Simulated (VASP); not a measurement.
# A VASP 6.6.1 single-point calculation on LiBr

INCAR

```
MAGMOM = -0.5 0.5
SIGMA = 0.02
LCHARG = .FALSE.
GGA = PE
NBANDS = 12
EDIFF = 1E-7
ISPIN = 2
NSW = 0
NELM = 55
ISMEAR = -1
ISIF = 2
LASPH = .TRUE.
IBRION = -1
LWAVE = .FALSE.
ENCUT = 520
LREAL = .FALSE.
PREC = Single
```

KPOINTS

```
KPOINTS created by Atomic Simulation Environment
0
Gamma
8 8 8
0 0 0
```

POSCAR

```
Li Br
 1.0000000000000000
    -0.0684891261000000    2.7395650435999999    2.7395650435999999
     2.7395650435999999   -0.0684891261000000    2.7395650435999999
     2.7395650435999999    2.7395650435999999   -0.0684891261000000
 Li  Br
   1   1
Cartesian
  0.0000000000000000  0.0000000000000000  0.0000000000000000
  2.7053204805500002  2.7053204805500002  2.7053204805499997
```

The recommended PBE PAW datasets give the neutral cell 10 valence electrons.

Command

```
mpirun -np 1 vasp_std
```

OSZICAR

```
N       E                     dE             d eps       ncg     rms          rms(c)
DAV:   1     0.412842590404E+02    0.41284E+02   -0.37549E+03  3120   0.745E+02
DAV:   2    -0.380974638972E+01   -0.45094E+02   -0.42714E+02  3888   0.133E+02
DAV:   3    -0.636947474482E+01   -0.25597E+01   -0.25528E+01  4144   0.331E+01
DAV:   4    -0.643049822108E+01   -0.61023E-01   -0.61003E-01  4260   0.515E+00
DAV:   5    -0.643128253180E+01   -0.78431E-03   -0.78430E-03  4072   0.513E-01    0.511E+00
DAV:   6    -0.658085953338E+01   -0.14958E+00   -0.22020E-01  4564   0.238E+00    0.239E+00
DAV:   7    -0.662993290378E+01   -0.49073E-01   -0.50495E-02  3344   0.158E+00    0.956E-01
DAV:   8    -0.663666635789E+01   -0.67335E-02   -0.19686E-02  3408   0.102E+00    0.368E-01
DAV:   9    -0.663858578706E+01   -0.19194E-02   -0.19792E-03  3612   0.404E-01    0.169E-01
DAV:  10    -0.663904082467E+01   -0.45504E-03   -0.72670E-04  3876   0.196E-01    0.513E-02
DAV:  11    -0.663913787088E+01   -0.97046E-04   -0.10118E-04  3424   0.910E-02    0.266E-02
DAV:  12    -0.663915130847E+01   -0.13438E-04   -0.25352E-05  3636   0.458E-02    0.115E-02
DAV:  13    -0.663915915523E+01   -0.78468E-05   -0.98610E-06  3568   0.257E-02    0.303E-03
DAV:  14    -0.663915981775E+01   -0.66252E-06   -0.70729E-07  3712   0.817E-03    0.751E-04
DAV:  15    -0.663915992171E+01   -0.10396E-06   -0.77057E-08  3740   0.263E-03    0.505E-04
DAV:  16    -0.663915992907E+01   -0.73577E-08   -0.27817E-08  3316   0.162E-03
   1 F= -.66391599E+01 E0= -.66391599E+01  d E =-.849660E-12  mag=    -0.0000
```

It converged. Results: pressure -0.5 GPa; magnetic moment of the cell 0.00 μB.

On sound settings PBE gives a gap of 4.69 eV on its mesh and a pressure of -0.5 GPa for the intended cell.

The run took about 77 s on one core of a shared host (Intel Xeon Platinum 8488C) and held 0.16 GiB at most.
